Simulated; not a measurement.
**CdCl2 (CdCl2 (3R octahedral) bulk): optics inputs, tried as typed**

Which of these optics inputs for CdCl2 (CdCl2 (3R octahedral) bulk) end well? Each is run as it stands.

Program: an electronic-structure code. Level of theory: plane waves, PAW; the settings change from run to run, as each input shows. These are calculated values, not measurements.

1 further run of the same task is left out (it didn't finish).

## 1. The starting structure

It takes space group R-3m (No. 166, trigonal). Conventional cell: a = 3.832 Å, b = 3.832 Å, c = 17.471 Å, α = 90.00°, β = 90.00°, γ = 120.00°. Cd (site symmetry -3m) is surrounded by 6 Cl at 2.64 Å. Cl (site symmetry 3m) has 3 Cd at 2.64 Å as nearest neighbours.

As a file:

```
CELL_PARAMETERS angstrom
1.91608 1.10625 5.82365
-1.91608 1.10625 5.82365
0.00000 -2.21250 5.82365
ATOMIC_POSITIONS crystal
Cd 0.00000 0.00000 0.00000
Cl 0.25114 0.25114 0.25114
Cl 0.74886 0.74886 0.74886
```

The cell was relaxed beforehand with r2SCAN+rVV10; those runs aren't shown.

For scale, an earlier run with the standard settings (PBE, 6×6×6, gaussian width 0.1 eV, scissors 0 eV) gave ε∞ 3.98 (xx, yy), 3.80 (zz); tallest peak of ε₂: 6.9 at 7.60 eV.

## 2. Try 1

input.yaml reads:

```yaml
crystal:
  lattice:
    - [1.9160779113, 1.1062480978, 5.8236454018]
    - [-1.9160779113, 1.1062480978, 5.8236454018]
    - [0.0, -2.2124961957, 5.8236454017]
  atoms:
    - { symbol: Cd, position: [0.0, 0.0, 0.0] }
    - { symbol: Cl, position: [0.2511434612, 0.2511434612, 0.2511434612] }
    - { symbol: Cl, position: [0.7488565388, 0.7488565388, 0.7488565388] }
kpoints:
  mp_grid: { grid: [6, 6, 6] }
hamiltonian:
  xc: lda
scf:
  occupations: { method: fixed }
output:
  optics:
    e_range: [2, 15]
    de: 40
    sigma: 0.05
    scissors: 0
    scheme: gaussian
    bands: scf
  write_density: true
  write_potential: true
  elf: true
  volumetric_format: npy
```

Run with:

```console
> dft run input.yaml --threads 4 --pin off --max-ram 3686MiB --backend cpu --events-out ev --progress --plain --runs-dir out
```

What it wrote:

```text
Warning: RAYON_NUM_THREADS=4 ignored (pool sized by the plan → 4); use --threads N
basis.fft_grid_basis auto: the FFT boxes are laid along the combinations [[1, -1, 0], [0, 1, 0], [0, -1, 1]] of the cell's own vectors, 3.832, 6.230 and 3.832 Å long. The dense box has 27×45×27 points. Along the cell's own vectors, as sized, it would have 45×45×45, 2.78 times as many. Of the 12 symmetry operations that the crystal satisfies within crystal.symmetry.tolerance (time reversal apart; of a slab, those that keep its plane) the dense box along the cell's own vectors carries 12, and the one as laid loses 8 of those. basis.fft_grid_basis: typed keeps the cell's own vectors: state it where this run's energies or levels are differenced outside the engine with another run's, or held beside a run that keeps those vectors. Those combinations have planes normal to reciprocal vector 3, as the cell's own vectors have. Each planar average written beside output.write_density, output.write_potential has a row for each plane of the box: 27. The volumetric files lie along those combinations, not along the cell's own vectors: a cube or XSF file states them, and fields.json those of NumPy files.
Engine: dft, aarch64-unknown-linux-gnu
Pseudopotentials: kind: paw
Pseudopotential: Cd, paw, valence charge 20, recommended cutoff 420 eV (normal), Cd.paw
Pseudopotential: Cl, paw, valence charge 7, recommended cutoff 420 eV (normal), Cl.paw
Functional definition: SPW92
  exchange = slater_x
  correlation = pw_c
Crystal: 3 atoms, lattice volume = 74.065 Å³
Basis set: ecut = 420 eV, 1453 PW (Γ), FFT grids on a1−a2, a2, −a2+a3
Bands: 21, of which v1, the nominal top of the filled ones, is band 17 counted from 1 (16 counted from 0)
Symmetry: 12 space group operations
Space group: R-3m (ITA 166), of the structure as read, at distance tolerance 4.2e-5 Å
k-points: 32 of 216
Non-local potential: Cd, projectors of the file, l = 0: 3, l = 1: 2, l = 2: 2, l = 3: 1
Non-local potential: Cl, projectors of the file, l = 0: 2, l = 1: 2, l = 2: 2
PAW form: soft (Blöchl's): semilocal exchange-correlation on the pseudo side does not see the compensation charge
PAW frozen core: Cd, regenerated for the run's functional, and the local potential with it (the file was generated under x = pbe(κ = 0.804, μ = 0.2195149727645171), c = pbe(β = 0.06672455060314922))
PAW frozen core: Cl, regenerated for the run's functional, and the local potential with it (the file was generated under x = pbe(κ = 0.804, μ = 0.2195149727645171), c = pbe(β = 0.06672455060314922))
PAW one-centre angular grid: Cd, 590 points (default); XC on 64 Gauss nodes
PAW one-centre angular grid: Cl, 110 points (default); XC on 64 Gauss nodes
Initial density: superposition of atomic densities (neutral atoms: chi_scale 0, normalization atom), corrected by the library's trained network
Initial wavefunctions: pseudopotential atomic-orbital guess
Functional: x = slater, c = lda
SCF iter   1: F=—  HF=-10209.193910 eV  |F-HF|=—  |Δ(HF+E_count)|=         —  Δρ=8.66e-3  dr2=5.28e-2  ethr=1.77e-3  ⟨swp⟩=5.0  Hψ=2625  notcnv=0  defer=63
preconditioner: auto → Resta (q_TF=auto, 2.396 Å⁻¹)  ε∞=4.1  [insulator: Δε(μ)=3.089 eV  Ē_g=12.443 eV  n_scr=22 (ndim 8)  ℏωp=22.0 eV  f_vac=0.126  ε∞_Penn≈4.1]
SCF iter   2: F=—  HF=-10209.178804 eV  |F-HF|=—  |Δ(HF+E_count)|=   1.51e-2  Δρ=3.74e-3  dr2=9.09e-3  ethr=1.55e-4  ⟨swp⟩=3.0  Hψ=1344  notcnv=0  defer=64
SCF iter   3: F=—  HF=-10209.176183 eV  |F-HF|=—  |Δ(HF+E_count)|=   2.62e-3  Δρ=9.37e-4  dr2=4.35e-4  ethr=2.67e-5  ⟨swp⟩=2.1  Hψ=921  notcnv=0  defer=64
SCF iter   4: F=—  HF=-10209.176139 eV  |F-HF|=—  |Δ(HF+E_count)|=   4.45e-5  Δρ=2.49e-4  dr2=4.49e-5  ethr=1.28e-6  ⟨swp⟩=2.2  Hψ=929  notcnv=0  defer=52
SCF iter   5: F=—  HF=-10209.176138 eV  |F-HF|=—  |Δ(HF+E_count)|=   4.80e-7  Δρ=6.68e-5  dr2=3.63e-6  ethr=1.32e-7  ⟨swp⟩=2.9  Hψ=1319  notcnv=0
SCF iter   6: F=—  HF=-10209.176135 eV  |F-HF|=—  |Δ(HF+E_count)|=   2.99e-6  Δρ=1.04e-5  dr2=1.75e-7  ethr=1.07e-8  ⟨swp⟩=2.0  Hψ=859  notcnv=0
SCF iter   7: F=—  HF=-10209.176135 eV  |F-HF|=—  |Δ(HF+E_count)|=   5.89e-8  Δρ=2.95e-6  dr2=8.76e-9  ethr=5.15e-10  ⟨swp⟩=2.0  Hψ=857  notcnv=0
SCF iter   8: F=—  HF=-10209.176135 eV  |F-HF|=—  |Δ(HF+E_count)|=   3.73e-9  Δρ=1.04e-6  dr2=9.97e-10  ethr=2.58e-11  ⟨swp⟩=2.4  Hψ=1026  notcnv=0
SCF iter   9: F=—  HF=-10209.176135 eV  |F-HF|=—  |Δ(HF+E_count)|=  3.93e-10  Δρ=2.02e-7  dr2=3.90e-11  ethr=2.93e-12  ⟨swp⟩=2.4  Hψ=1004  notcnv=0
SCF iter  10: F=-10209.176135 eV  HF=-10209.176135 eV  |F-HF|=0.00e0  |Δ(HF+E_count)|=  3.64e-11  Δρ=6.68e-8  dr2=2.43e-12  ethr=1.00e-12  ⟨swp⟩=5.1  Hψ=2283  notcnv=0
SCF 1 converged in 10 iterations: F = -10209.176135 eV  dr2 = 2.43e-12
Optics k sum: 0 of 32 k-points
[...]
NSCF: frozen V_eff on 1 k-points
NSCF: frozen V_eff on 1 k-points
NSCF: frozen V_eff on 1 k-points
SCF converged after 10 iterations
Free energy (F): -10209.176135 eV
Harris-Foulkes:  -10209.176135 eV  (|F-HF|=0.00e0)
Internal energy: -10209.176135 eV  (E = F + TS)
E sigma→0 (E₀):  -10209.176135 eV
Fermi energy:    3.768227 eV
--- Per-component energies (eV) ---
  E_band       = -572.492326
  E_kinetic    = 825.554612
  E_local      = -5009.344886  (includes V_loc(G=0)·N_el)
  E_nonlocal   = 103.213693
  E_hartree    = 2255.208451
  E_xc         = -385.642143
  E_vxc        = -462.056250  (∫ρ·V_xc dr)
  E_paw        = -5199.378802  (= ΣΔE_a)
  E_vpaw       = -540.276709  (= ΣTr[D̂ρ^β])
  E_aug_tail   = 0.000210  (compensation charges beyond the density's cutoff)
  E_ewald      = -2799.934822
  E_core_change = 1.147552  (= ΣΔE_core)
  E_smearing   = -0.000000  (= −TS)
  E_closure    = -0.000000  (closes the sum)
  Σ components = -10209.176135   (vs F -10209.176135, Δ=0.00e0)
--- Band table (eV; the first three rows and the last of 32) ---
  k-point 0: bands = ["-96.2162", "-57.3774", "-57.3756", "-57.3756", "-10.0202", "-9.2422", "-2.8408", "-2.8408", "-2.6761", "-2.3944", "-2.3944", "0.6098", "3.0934", "3.0934", "3.5373", "3.5584", "3.5584", "6.9477", "9.5878", "12.5382", "12.5382"]
  k-point 1: bands = ["-96.2162", "-57.3773", "-57.3760", "-57.3757", "-9.8921", "-9.2537", "-2.7896", "-2.7568", "-2.5909", "-2.4212", "-2.3951", "0.6559", "2.3462", "2.8963", "2.9008", "3.5012", "3.5600", "7.8299", "10.4220", "11.5876", "12.9583"]
  k-point 2: bands = ["-96.2162", "-57.3773", "-57.3767", "-57.3759", "-9.6077", "-9.2845", "-2.7336", "-2.6636", "-2.4583", "-2.3630", "-2.3342", "0.5873", "1.4728", "2.1043", "2.4709", "3.3262", "3.4360", "8.5838", "10.7751", "12.4619", "13.5191"]
  k-point 31: bands = ["-96.2162", "-57.3774", "-57.3756", "-57.3756", "-9.8445", "-9.4600", "-2.8370", "-2.8370", "-2.6100", "-2.3940", "-2.3940", "1.1992", "2.3332", "2.9623", "2.9623", "3.6794", "3.6794", "8.1345", "9.6421", "12.8508", "12.8508"]
```

Run time: 12 s. Hardware: 4 threads of Arm Neoverse V1, shared host; peak memory 0.61 GiB.

**Diagnosis.** The run ended without an error, but left no usable result. The energy step is wider than the whole range. Cure: take a step of about 0.05 eV.

## 3. Try 2

Changes to input.yaml since step 2:

```diff
@@ -17,11 +17,7 @@
   optics:
-    e_range: [2, 15]
-    de: 40
+    e_range: [0, 6]
+    de: 0.1
     sigma: 0.05
     scissors: 0
-    scheme: gaussian
-    bands: scf
-  write_density: true
-  write_potential: true
-  elf: true
-  volumetric_format: npy
+    scheme: fermi_dirac
+    bands: { spectra_wanted_up_to: 6 }
```

Run with:

```console
> dft run input.yaml --threads 4 --pin off --max-ram 3686MiB --backend cpu --events-out ev --progress --plain --runs-dir out
```

What it wrote:

```text
Warning: RAYON_NUM_THREADS=4 ignored (pool sized by the plan → 4); use --threads N
basis.fft_grid_basis auto: the FFT boxes are laid along the combinations [[1, 0, -1], [0, 1, -1], [0, 0, 1]] of the cell's own vectors, 3.832, 3.832 and 6.230 Å long. The dense box has 27×27×45 points. Along the cell's own vectors, as sized, it would have 45×45×45, 2.78 times as many. Of the 12 symmetry operations that the crystal satisfies within crystal.symmetry.tolerance (time reversal apart; of a slab, those that keep its plane) the dense box along the cell's own vectors carries 12, and the one as laid loses 8 of those. basis.fft_grid_basis: typed keeps the cell's own vectors: state it where this run's energies or levels are differenced outside the engine with another run's, or held beside a run that keeps those vectors.
Engine: dft, aarch64-unknown-linux-gnu
Pseudopotentials: kind: paw
Pseudopotential: Cd, paw, valence charge 20, recommended cutoff 420 eV (normal), Cd.paw
Pseudopotential: Cl, paw, valence charge 7, recommended cutoff 420 eV (normal), Cl.paw
Functional definition: SPW92
  exchange = slater_x
  correlation = pw_c
Crystal: 3 atoms, lattice volume = 74.065 Å³
Basis set: ecut = 420 eV, 1453 PW (Γ), FFT grids on a1−a3, a2−a3, a3
Bands: 21, of which v1, the nominal top of the filled ones, is band 17 counted from 1 (16 counted from 0)
Symmetry: 12 space group operations
Space group: R-3m (ITA 166), of the structure as read, at distance tolerance 4.2e-5 Å
k-points: 32 of 216
Non-local potential: Cd, projectors of the file, l = 0: 3, l = 1: 2, l = 2: 2, l = 3: 1
Non-local potential: Cl, projectors of the file, l = 0: 2, l = 1: 2, l = 2: 2
PAW form: soft (Blöchl's): semilocal exchange-correlation on the pseudo side does not see the compensation charge
PAW frozen core: Cd, regenerated for the run's functional, and the local potential with it (the file was generated under x = pbe(κ = 0.804, μ = 0.2195149727645171), c = pbe(β = 0.06672455060314922))
PAW frozen core: Cl, regenerated for the run's functional, and the local potential with it (the file was generated under x = pbe(κ = 0.804, μ = 0.2195149727645171), c = pbe(β = 0.06672455060314922))
PAW one-centre angular grid: Cd, 590 points (default); XC on 64 Gauss nodes
PAW one-centre angular grid: Cl, 110 points (default); XC on 64 Gauss nodes
Initial density: superposition of atomic densities (neutral atoms: chi_scale 0, normalization atom), corrected by the library's trained network
Initial wavefunctions: pseudopotential atomic-orbital guess
Functional: x = slater, c = lda
SCF iter   1: F=—  HF=-10209.193937 eV  |F-HF|=—  |Δ(HF+E_count)|=         —  Δρ=8.66e-3  dr2=5.28e-2  ethr=1.77e-3  ⟨swp⟩=5.0  Hψ=2629  notcnv=0  defer=63
preconditioner: auto → Resta (q_TF=auto, 2.396 Å⁻¹)  ε∞=4.1  [insulator: Δε(μ)=3.089 eV  Ē_g=12.443 eV  n_scr=22 (ndim 8)  ℏωp=22.0 eV  f_vac=0.126  ε∞_Penn≈4.1]
SCF iter   2: F=—  HF=-10209.178804 eV  |F-HF|=—  |Δ(HF+E_count)|=   1.51e-2  Δρ=3.74e-3  dr2=9.10e-3  ethr=1.55e-4  ⟨swp⟩=3.0  Hψ=1344  notcnv=0  defer=64
SCF iter   3: F=—  HF=-10209.176181 eV  |F-HF|=—  |Δ(HF+E_count)|=   2.62e-3  Δρ=9.36e-4  dr2=4.34e-4  ethr=2.68e-5  ⟨swp⟩=2.1  Hψ=922  notcnv=0  defer=64
SCF iter   4: F=—  HF=-10209.176137 eV  |F-HF|=—  |Δ(HF+E_count)|=   4.46e-5  Δρ=2.50e-4  dr2=4.50e-5  ethr=1.28e-6  ⟨swp⟩=2.2  Hψ=929  notcnv=0  defer=52
SCF iter   5: F=—  HF=-10209.176133 eV  |F-HF|=—  |Δ(HF+E_count)|=   3.28e-6  Δρ=6.69e-5  dr2=3.62e-6  ethr=1.32e-7  ⟨swp⟩=2.9  Hψ=1334  notcnv=0
SCF iter   6: F=—  HF=-10209.176135 eV  |F-HF|=—  |Δ(HF+E_count)|=   1.75e-6  Δρ=1.05e-5  dr2=1.78e-7  ethr=1.07e-8  ⟨swp⟩=2.0  Hψ=859  notcnv=0
SCF iter   7: F=—  HF=-10209.176135 eV  |F-HF|=—  |Δ(HF+E_count)|=   5.75e-8  Δρ=3.05e-6  dr2=9.34e-9  ethr=5.25e-10  ⟨swp⟩=2.0  Hψ=857  notcnv=0
SCF iter   8: F=—  HF=-10209.176135 eV  |F-HF|=—  |Δ(HF+E_count)|=   3.69e-9  Δρ=1.07e-6  dr2=1.05e-9  ethr=2.75e-11  ⟨swp⟩=2.4  Hψ=1024  notcnv=0
SCF iter   9: F=—  HF=-10209.176135 eV  |F-HF|=—  |Δ(HF+E_count)|=  4.26e-10  Δρ=2.01e-7  dr2=3.92e-11  ethr=3.10e-12  ⟨swp⟩=2.7  Hψ=1055  notcnv=0
SCF iter  10: F=-10209.176135 eV  HF=-10209.176135 eV  |F-HF|=1.82e-12  |Δ(HF+E_count)|=  3.09e-11  Δρ=6.28e-8  dr2=2.14e-12  ethr=1.00e-12  ⟨swp⟩=5.1  Hψ=2294  notcnv=0
SCF 1 converged in 10 iterations: F = -10209.176135 eV  dr2 = 2.14e-12
NSCF: frozen V_eff on 32 k-points
Optics k sum: 0 of 32 k-points
[...]
NSCF: frozen V_eff on 1 k-points
NSCF: frozen V_eff on 1 k-points
NSCF: frozen V_eff on 1 k-points
output.optics: what the bands over the 26 summed would add to eps1, eps2 and the energy-loss function is held between a lower and an upper bound (9 Lanczos steps). eps1, eps2 and their loss function (loss_summed_bands) are given on every row as the summed bands alone make them. Along an axis, on a row where the two bounds hold the loss function to about 1 % of the greater of itself and 0.5 % of |1/eps|, its cell (loss_completed) is given, with the completed eps1 and eps2 that it is formed of (a cell that is left empty reads nan in the table and null in the record). The two bounds hold it so along every axis on all 61 rows up to 6.000 eV. The run works to bound the rows up to 6.000 eV and no higher ones: a peak of the loss function over that energy may be left empty with no warning. To have the run work for it, set output.optics.bands.spectra_wanted_up_to to a higher energy. perfect_screening_sum, loss_f_sum_n_eff and, beside carriers, perfect_screening_limit are those of loss_summed_bands: over the bounded function the two sums would run over rows that are not all bounded, and lack what the bands left out lay past the top of the energy grid. Bounded is said of the bands left out alone, which are those that the basis at basis.ecutwfc holds: it says nothing of that cutoff, of the k-point mesh, of what the sum inside its cells errs by (eps2_relative_error), of the factors of all_electron_strengths, nor of how far the SCF is converged. The bands left out are taken at the k-points, and what their mean over the points' cells stands off that by is in neither bound: the run's estimate of it, which the test of a row counts in, is 0.17 % of |eps| at the most among the values given; where the mean stood off by over 0.5 % the points' spread read 0.1 to 3 times that
SCF converged after 10 iterations
Free energy (F): -10209.176135 eV
Harris-Foulkes:  -10209.176135 eV  (|F-HF|=1.82e-12)
Internal energy: -10209.176135 eV  (E = F + TS)
E sigma→0 (E₀):  -10209.176135 eV
Fermi energy:    3.768227 eV
--- Per-component energies (eV) ---
  E_band       = -572.492329
  E_kinetic    = 825.554612
  E_local      = -5009.344891  (includes V_loc(G=0)·N_el)
  E_nonlocal   = 103.213694
  E_hartree    = 2255.208456
  E_xc         = -385.642143
  E_vxc        = -462.056250  (∫ρ·V_xc dr)
  E_paw        = -5199.378803  (= ΣΔE_a)
  E_vpaw       = -540.276710  (= ΣTr[D̂ρ^β])
  E_aug_tail   = 0.000210  (compensation charges beyond the density's cutoff)
  E_ewald      = -2799.934822
  E_core_change = 1.147552  (= ΣΔE_core)
  E_smearing   = -0.000000  (= −TS)
  E_closure    = -0.000000  (closes the sum)
  Σ components = -10209.176135   (vs F -10209.176135, Δ=0.00e0)
--- Band table (eV; the first three rows and the last of 32) ---
  k-point 0: bands = ["-96.2162", "-57.3774", "-57.3756", "-57.3756", "-10.0202", "-9.2422", "-2.8408", "-2.8408", "-2.6761", "-2.3944", "-2.3944", "0.6098", "3.0934", "3.0934", "3.5373", "3.5584", "3.5584", "6.9477", "9.5878", "12.5382", "12.5382"]
  k-point 1: bands = ["-96.2162", "-57.3773", "-57.3760", "-57.3757", "-9.8921", "-9.2537", "-2.7896", "-2.7568", "-2.5909", "-2.4212", "-2.3951", "0.6559", "2.3462", "2.8963", "2.9008", "3.5012", "3.5600", "7.8299", "10.4220", "11.5876", "12.9583"]
  k-point 2: bands = ["-96.2162", "-57.3773", "-57.3767", "-57.3759", "-9.6077", "-9.2845", "-2.7336", "-2.6636", "-2.4583", "-2.3630", "-2.3342", "0.5873", "1.4728", "2.1043", "2.4709", "3.3262", "3.4360", "8.5838", "10.7751", "12.4619", "13.5191"]
  k-point 31: bands = ["-96.2162", "-57.3774", "-57.3756", "-57.3756", "-9.8445", "-9.4600", "-2.8370", "-2.8370", "-2.6100", "-2.3940", "-2.3940", "1.1992", "2.3332", "2.9623", "2.9623", "3.6794", "3.6794", "8.1345", "9.6421", "12.8508", "12.8508"]
```

Run time: 20 s. Hardware: 4 threads of Arm Neoverse V1, shared host; peak memory 0.67 GiB.

From the head of optics.tsv:

```
# eps_inf(xx yy zz) = 4.218222 4.218222 4.008628
# eps_inf_bands = all
# eps_inf_summed_bands(xx yy zz) = 3.913863 3.913863 3.708717
# eps_inf_completed(xx yy zz) = 4.218222 4.218222 4.008628
# eps2_relative_error = 0.0038
# eps_inf_relative_error = 0.0063
# f_sum_n_eff(xx yy zz) = 12.043452 12.043452 11.999403 of n_electrons = 34.000000
# n_bands = 26
# n_bands_set_by = photon_energy
# valid_up_to_ev = 12.208275
# least_direct_gap_ev = 3.389252e0 at k(fractional) = 0.000000 0.000000 0.000000, k_point = 0, channel = 0, bands = 16 17 (counted from 0)
```

The dielectric function from optics.tsv (yy equals xx), one row in 2 (narrow peaks fall between the rows):

```csv
E (eV),ε₂ xx,ε₂ zz,ε₁ xx,ε₁ zz
3.00,0.00,0.00,4.64,4.45
3.20,0.00,0.01,4.79,4.67
3.40,0.01,0.19,5.00,5.05
3.60,0.05,0.59,5.28,5.14
3.80,0.19,0.82,5.68,5.11
4.00,0.66,0.99,5.94,5.11
4.20,0.99,1.13,5.99,5.14
4.40,1.25,1.30,6.06,5.20
4.60,1.53,1.60,6.16,5.24
4.80,1.82,1.69,6.15,4.95
5.00,2.00,1.39,6.32,5.14
5.20,2.44,1.44,6.46,5.93
5.40,2.78,2.74,6.57,6.92
5.60,2.97,4.83,6.57,5.88
5.80,3.13,4.32,7.73,3.52
6.00,6.74,3.06,8.60,3.51
```

The columns hold the bands summed alone, whose ε₁ at zero energy is 3.91 (xx, yy), 3.71 (zz), below the completed ε∞ of 4.22 (xx, yy), 4.01 (zz).

Tallest peaks of ε₂ (mean of the periodic axes): 1.8 at 4.80 eV, 3.7 at 5.70 eV. ε₂ still climbs above these at the end of the range, so the main peak lies higher.

(Continued in part 2 of 2.)
